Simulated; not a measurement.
Structure types of LaO were relaxed at one common pressure (all-electron LAPW under r²SCAN, scalar-relativistic, no spin polarisation, zero temperature). They take these volumes:

```json
{"type": "CsCl", "space group": "Pm-3m", "V (Å³/atom)": "13.89"}
{"type": "zincblende", "space group": "F-43m", "V (Å³/atom)": "19.11"}
{"type": "anti NiAs", "space group": "P6_3/mmc", "V (Å³/atom)": "15.37"}
{"type": "NiAs", "space group": "P6_3/mmc", "V (Å³/atom)": "15.29"}
```

At about which pressure, and is the densest type also the lowest in enthalpy?

20 GPa. The densest is CsCl, and it is 246 meV/atom above anti NiAs: its gain in pV doesn't pay for its higher energy here.

Cost: 4 timed runs behind this (inputs of 2 to 4 atoms) took 13 to 49 s of wall time each, on 2 threads of Arm Neoverse V2. The hosts were shared with other jobs. The program was a development build.
